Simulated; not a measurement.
# Ni3N: reading a single point

```
Ni N
1.0
     3.64405    0.00000    0.00000
     0.00000    3.64405    0.00000
     0.00000    0.00000    3.64405
Ni N
3 1
Direct
  0.50000 0.00000 0.00000
  0.00000 0.50000 0.00000
  0.00000 0.00000 0.50000
  0.00000 0.00000 0.00000
```

Method: PBE, spin-orbit coupling; PAW, plane waves to 420 eV, 9×9×9 Γ-centred mesh, fermi-dirac occupations (width 0.0524 eV), atoms fixed.

The state carries no moments; the state need not be the lowest.

Problem. Metal or insulator?

Solution. It is a metal, with about 4 states/eV a cell as the mean within 0.25 eV of the Fermi level, mostly Ni d (79 %) and N p (14 %).

Problem. Is it stable against the elements?

Solution. 0.25 eV an atom against the elements' usual phases (free molecules for gases, crystals otherwise, with no correction for O₂ or N₂), so at this geometry it isn't bound against them. Relaxing would lower it.

Problem. Is the cell too large or too small?

Solution. The pressure is 5.9 GPa (compression positive), so with the atoms held at these fractions the cell would first expand.

Problem. Are the atoms at rest?

Solution. The forces vanish by the symmetry of the sites.

Origin: a known structure type with other elements, at an estimated volume, so it need not be a known compound. Caveats: the SCF threshold is loose for a stress.

Cost: the run behind this (4 atoms in its input) needed 3.3 min (wall time) on 2 threads (processor not recorded). The program was a development build.
